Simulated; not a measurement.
All numbers below come from an electronic-structure code, DFT PBE, scalar-relativistic, plane waves, PAW. Cutoff 420 eV, Γ-centred meshes of about 0.25 Å⁻¹ or finer for metals and 0.3 Å⁻¹ for insulators (2π included), Gaussian smearing. No spin polarisation.

This relaxed YRu2Rh4 cell comes from a structure search over trial cells.

```
Y Ru Rh
1.0
    -3.31230    3.31230    2.54735
     3.31230   -3.31230    2.54735
     3.31230    3.31230   -2.54735
Y Ru Rh
1 2 4
Cartesian
  0.0000 0.0000 0.0000
  0.0000 3.3123 1.2737
  3.3123 0.0000 1.2737
  1.9945 1.9945 0.0000
  1.3178 1.3178 2.5473
  1.3178 -1.3178 2.5473
  -1.3178 1.3178 2.5473
```

Task: Does it survive phonon and random-displacement tests?

Result: As far as tested, yes. The phonons on a 2×2×2 q mesh of the computed 7-atom cell show no imaginary mode. (Phonon run: 8×8×8 k mesh, Gaussian smearing of 0.10 eV.) After random moves of the atoms it relaxes back. The optical modes at Γ run from 92 to 225 cm⁻¹. Around Y lie 4 Rh at 2.82 Å, 8 Rh at 3.16 Å and 8 Ru at 3.55 Å; Ru has 2 Ru at 2.55 Å, 8 Rh at 2.71 Å and 4 Y at 3.55 Å; around Rh lie 4 Rh at 2.64–2.72 Å, 4 Ru at 2.71 Å, 1 Y at 2.82 Å and 2 Y at 3.16 Å.

The cell is a metal run without spin; a magnetic state may lie lower. Phonons of metals hang on the k mesh and the smearing.

Wall times, where recorded: PBE cell relaxation (7 atoms), 66 s on one thread; PBE phonon run, 15 min on 3 threads. They ran on Intel Xeon 6975P-C (Granite Rapids). The times give a sense of scale, and aren't a controlled comparison. The hosts were shared, and the program was a development build.
